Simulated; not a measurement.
**NiBi (NiAs-type structure)**

Level of theory: DFT, PBE, scalar-relativistic, collinear spin; plane waves to 420 eV with PAW datasets, Γ-centred 10×10×6 mesh, 0.05 eV Gaussian smearing. The datasets are the program's generated set soft_2.

```
Ni Bi
1.0
     4.18171    0.00000    0.00000
    -2.09086    3.62147    0.00000
     0.00000    0.00000    5.24668
Ni Bi
2 2
Cartesian
  0.0000 0.0000 0.0000
  0.0000 0.0000 2.6233
  0.0000 2.4143 1.3117
  2.0909 1.2072 3.9350
```

The cell came from substitution into a structure type; no database entry of this phase was matched, which doesn't show that none exists.

Magnetic state: non-magnetic, site spin moments none.

Cell and atoms are those of this level's equilibrium.

Path: Γ–M–K–Γ–A–L–H–A | L–M | H–K, with Γ = (0.000, 0.000, 0.000), M = (0.500, 0.000, 0.000), K = (0.333, 0.333, 0.000), A = (0.000, 0.000, 0.500), L = (0.500, 0.000, 0.500), H = (0.333, 0.333, 0.500) in reciprocal vectors of the calculation's cell.

Question: Is it a metal or an insulator, and if it has a gap, where are the band edges on this path?

Answer: A metal: bands cross the Fermi level.

Bands as a text map, energy in eV from the Fermi level (dashes), each leg drawn with the same width, + spin up, o spin down, # both:
```
  3.71 | ## #####       #   #    #                           # ####     #  
  3.43 | # #    #  #       #                   #    #         # #    #   # 
  3.14 |# ##        ####     #  #                                         #
  2.86 |         #        #   ##              #                #           
  2.57 |##                   # #                     #                #    
  2.29 |#   #              ########          #               ##            
  2.00 |          #      ## #   #  ###                #  #     #       #   
  1.71 | #   #            ##      ## #      #          ##   ##  #          
  1.43 |      ###  #     #       #    #                    #     ##        
  1.14 |  #      ## #   #       #      #####              ###           #  
  0.86 |#  #       #    #    ###        #              #                   
  0.57 | #          ## #          #      ###              ###            # 
  0.29 |##  #        ###    ###             #              # #            #
  0.00 |-###-------###----###--##--#------------------#-----#-#------------
 -0.29 |    ##    #   #  # #     #  ###      #       # ###   # #         ##
 -0.57 |   # #####   # ##         ##   #      ##    # #       # ###    ##  
 -0.86 |#######################         #       #### #         ############
 -1.14 |       ########### #   ###       ##   #######       ###############
 -1.43 |#######################   #########################################
 -1.71 |  ## ########  #####   #####   ###     ########     #########      
 -2.00 |### ##    #     ## ########  #####   ############  ######  ######  
 -2.29 |  ##### ############     ####     ###            ####   ##    #####
 -2.57 |##    ##########    #####  #########          #############    #  #
 -2.86 |  #######          #     ##  #      ##       #  #    ######   #    
 -3.14 |##### #  ##     ######### #   #       #                            
 -3.43 |  #       #### # ##                         #  #        #    #     
 -3.71 |   # #      ##### #      #     #       #               #         ##
 -4.00 |                 #                      #  #  #             #  ##  
        Γ      M      K      Γ      A      L      H      AL       MH      K
```

Spin–orbit coupling, which matters for such heavy elements, is left out.

Timing: the run behind this (4 atoms in its input, 2 SCF iterations) took 74 s on 2 threads of Arm Neoverse V1, with a peak memory of 0.86 GiB. Launch command: `dft run input.yaml --threads 2 --pin off --max-ram 2662MiB --backend cpu --events-out ev --progress --plain --runs-dir out`. The host was shared, and the program was a development build.
